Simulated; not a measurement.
The calculation used DFT PBE, scalar-relativistic, plane waves, PAW. Several structures of PC from a search were relaxed, and the powder pattern of one of them was computed from 10° to 70° in 2θ (λ = 1.5406 Å).

Cu Kα1 powder pattern (kinematic, no thermal factors).
2θ (°) (relative intensity): 17.80 (100), 19.80 (3), 22.00 (44), 30.58 (13), 30.82 (41), 35.14 (11), 35.61 (1), 36.06 (1), 36.70 (5), 37.99 (39), 38.36 (2), 40.22 (11), 43.97 (5), 44.86 (3), 47.09 (12), 47.26 (11), 47.98 (9), 49.67 (2), 51.36 (14), 55.27 (8), 55.32 (4), 57.20 (4), 57.46 (2), 58.49 (3), 59.46 (6), 63.66 (5), 64.54 (8), 66.50 (8), 66.69 (3), 67.44 (8), 68.23 (3), 69.82 (1), 69.96 (4)

Question: Which structure gives it?
1.

```cif
data_structure
_symmetry_space_group_name_H-M 'P2/m'
_symmetry_Int_Tables_number 10
_cell_length_a 4.7317
_cell_length_b 2.9209
_cell_length_c 5.2571
_cell_angle_alpha 90.000
_cell_angle_beta 108.758
_cell_angle_gamma 90.000
_cell_volume 68.80
loop_
_atom_site_label
_atom_site_type_symbol
_atom_site_symmetry_multiplicity
_atom_site_Wyckoff_symbol
_atom_site_fract_x
_atom_site_fract_y
_atom_site_fract_z
_atom_site_occupancy
P1 P 2 n 0.26917 0.50000 0.83073 1
C1 C 2 m 0.11042 0.00000 0.94282 1
```

2.

```cif
data_structure
_symmetry_space_group_name_H-M 'P-6m2'
_symmetry_Int_Tables_number 187
_cell_length_a 2.8958
_cell_length_b 2.8958
_cell_length_c 16.1541
_cell_angle_alpha 90.000
_cell_angle_beta 90.000
_cell_angle_gamma 120.000
_cell_volume 117.31
loop_
_atom_site_label
_atom_site_type_symbol
_atom_site_symmetry_multiplicity
_atom_site_Wyckoff_symbol
_atom_site_fract_x
_atom_site_fract_y
_atom_site_fract_z
_atom_site_occupancy
P1 P 2 g 0.00000 0.00000 0.89794 1
P2 P 2 h 0.33333 0.66667 0.60206 1
C1 C 2 i 0.66667 0.33333 0.95193 1
C2 C 2 g 0.00000 0.00000 0.54807 1
```

3.

```cif
data_structure
_symmetry_space_group_name_H-M 'R3m:H'
_symmetry_Int_Tables_number 160
_cell_length_a 2.8958
_cell_length_b 2.8958
_cell_length_c 24.2154
_cell_angle_alpha 90.000
_cell_angle_beta 90.000
_cell_angle_gamma 120.000
_cell_volume 175.85
loop_
_atom_site_label
_atom_site_type_symbol
_atom_site_symmetry_multiplicity
_atom_site_Wyckoff_symbol
_atom_site_fract_x
_atom_site_fract_y
_atom_site_fract_z
_atom_site_occupancy
P1 P 3 a 0.33333 0.66667 0.26526 1
P2 P 3 a 0.66667 0.33333 0.06811 1
C1 C 3 a 0.66667 0.33333 0.30129 1
C2 C 3 a 0.00000 0.00000 0.03208 1
```

Answer: 1. Its strongest line, at 2θ = 17.80°, has d = λ/(2 sin θ) = 4.978 Å and is the (0 0 1) reflection of the conventional P2/m cell with a = 4.732 Å, b = 2.921 Å, c = 5.257 Å, β = 108.8°. The others have their strongest lines at 10.9° (P-6m2); 11.0° (R3m). In energy it lies 36 meV/atom above the lowest of those shown.

These are computed cells and needn't be stable.

Timing: 3 of the runs behind this (PBE cell relaxation; inputs of 4 to 8 atoms) needed 16 s to 1.7 min of wall time each, on one thread of Intel Xeon 6975P-C (Granite Rapids). Launch command: `dft run input.yaml --threads 1 --pin off --max-ram 2560MiB --backend cpu --events-out ev --progress --plain --runs-dir out`. The hosts were shared, and the program was a development build.
